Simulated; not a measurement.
An input:

```yaml
crystal:
  lattice:
    - [0.0, 3.1010392912, 3.1010392912]
    - [3.1010392912, 0.0, 3.1010392912]
    - [3.1010392912, 3.1010392912, 0.0]
  atoms:
    - { symbol: Ag, position: [0.125, 0.125, 0.125] }
    - { symbol: Ag, position: [0.875, 0.875, 0.875] }
hamiltonian:
  xc: rpbe
  pseudopotentials:
    kind: paw
    paw:
      Ag: "pseudopotentials/Ag.paw"
basis:
  ecutwfc: 420
  fft_grid_basis: typed
kpoints:
  mp_grid: { grid: [10, 10, 10], shift: [0, 0, 0] }
magnetization:
  spin_polarized: false
scf:
  occupations: { method: fermi_dirac, width: 0.1 }
  lower_state_search: "off"
output:
  stress: true
```

and its output:

```
Engine: dft, aarch64-unknown-linux-gnu
Pseudopotentials: kind: paw
Pseudopotential: Ag, paw, valence charge 19, recommended cutoff 420 eV (normal) 
Functional definition: RPBE
  parameter kappa = 0.804
  parameter beta = 0.06672455060314922
  exchange = rpbe_x(kappa = kappa, mu = beta*pi^2/3)
  correlation = pbe_c(beta = beta)
Crystal: 2 atoms, lattice volume = 59.642 Å³
Basis set: ecut = 420 eV, 1211 PW (Γ)
Bands: 23, of which v1, the nominal top of the filled ones, is band 19 counted from 1 (18 counted from 0)
Symmetry: 48 space group operations
Space group: Fd-3m (ITA 227), of the structure as read, at distance tolerance 3.9e-5 Å
k-points: 47 of 1000
Non-local potential: Ag, projectors of the file, l = 0: 3, l = 1: 2, l = 2: 2, l = 3: 1
PAW form: soft (Blöchl's): semilocal exchange-correlation on the pseudo side does not see the compensation charge
PAW frozen core: Ag, regenerated for the run's functional, and the local potential with it (the file was generated under x = pbe(κ = 0.804, μ = 0.2195149727645171), c = pbe(β = 0.06672455060314922))
PAW one-centre angular grid: Ag, 590 points (default); XC on 64 Gauss nodes
Initial density: superposition of atomic densities (neutral atoms: chi_scale 0, normalization atom), corrected by the library's trained network
Initial wavefunctions: pseudopotential atomic-orbital guess
Functional: x = rpbe, c = pbe(β = 0.06672455060314922)
SCF iter   1: F=—  HF=-15195.752183 eV  |F-HF|=—  |Δ(HF+E_count)|=         —  Δρ=5.65e-3  dr2=2.09e-2  ethr=1.77e-3  ⟨swp⟩=5.5  Hψ=4074  notcnv=0
SCF iter   2: F=—  HF=-15195.748352 eV  |F-HF|=—  |Δ(HF+E_count)|=   3.83e-3  Δρ=1.62e-3  dr2=1.85e-3  ethr=5.50e-5  ⟨swp⟩=2.5  Hψ=2004  notcnv=0
SCF iter   3: F=—  HF=-15195.747909 eV  |F-HF|=—  |Δ(HF+E_count)|=   4.43e-4  Δρ=6.15e-4  dr2=1.05e-4  ethr=4.88e-6  ⟨swp⟩=2.0  Hψ=1577  notcnv=0
SCF iter   4: F=—  HF=-15195.747923 eV  |F-HF|=—  |Δ(HF+E_count)|=   1.33e-5  Δρ=1.06e-4  dr2=3.25e-6  ethr=2.76e-7  ⟨swp⟩=2.0  Hψ=1892  notcnv=0
SCF iter   5: F=—  HF=-15195.747924 eV  |F-HF|=—  |Δ(HF+E_count)|=   1.96e-6  Δρ=9.46e-6  dr2=3.90e-8  ethr=8.57e-9  ⟨swp⟩=2.0  Hψ=1982  notcnv=0
SCF iter   6: F=-15195.747925 eV  HF=-15195.747925 eV  |F-HF|=7.97e-10  |Δ(HF+E_count)|=   1.20e-7  Δρ=1.10e-6  dr2=1.13e-9  ethr=1.03e-10  ⟨swp⟩=2.1  Hψ=3755  notcnv=0
SCF 1 converged in 6 iterations: F = -15195.747925 eV  dr2 = 1.13e-9
SCF converged after 6 iterations
Free energy (F): -15195.747925 eV
Harris-Foulkes:  -15195.747925 eV  (|F-HF|=7.97e-10)
Internal energy: -15195.729594 eV  (E = F + TS)
E sigma→0 (E₀):  -15195.738759 eV
Entropy (-TS):   -0.018330 eV (-9.165 meV/atom)
Fermi energy:    8.005109 eV
--- Per-component energies (eV) ---
  E_band       = -798.816374
  E_kinetic    = 1055.978524
  E_local      = -6690.151002  (includes V_loc(G=0)·N_el)
  E_nonlocal   = 159.821816
  E_hartree    = 2984.590948
  E_xc         = -368.223969
  E_vxc        = -466.382417  (∫ρ·V_xc dr)
  E_paw        = -7822.580648  (= ΣΔE_a)
  E_vpaw       = -827.262566  (= ΣTr[D̂ρ^β])
  E_aug_tail   = 0.000661  (compensation charges beyond the density's cutoff)
  E_ewald      = -4514.944654
  E_core_change = -0.221269  (= ΣΔE_core)
  E_smearing   = -0.018330  (= −TS)
  E_closure    = -0.000000  (closes the sum)
  Σ components = -15195.747925   (vs F -15195.747925, Δ=0.00e0)
--- Stress (GPa, compression-positive) ---
        2.318869       0.000000      -0.000000
        0.000000       2.318869      -0.000000
        0.000000       0.000000       2.318869
  P = ⅓ Tr σ = 2.3189 GPa (23.189 kbar)
```

Time and hardware: the RPBE equation of state behind this (2 atoms in its input) took 1.2 s on 2 threads (processor not recorded). The program was a development build.
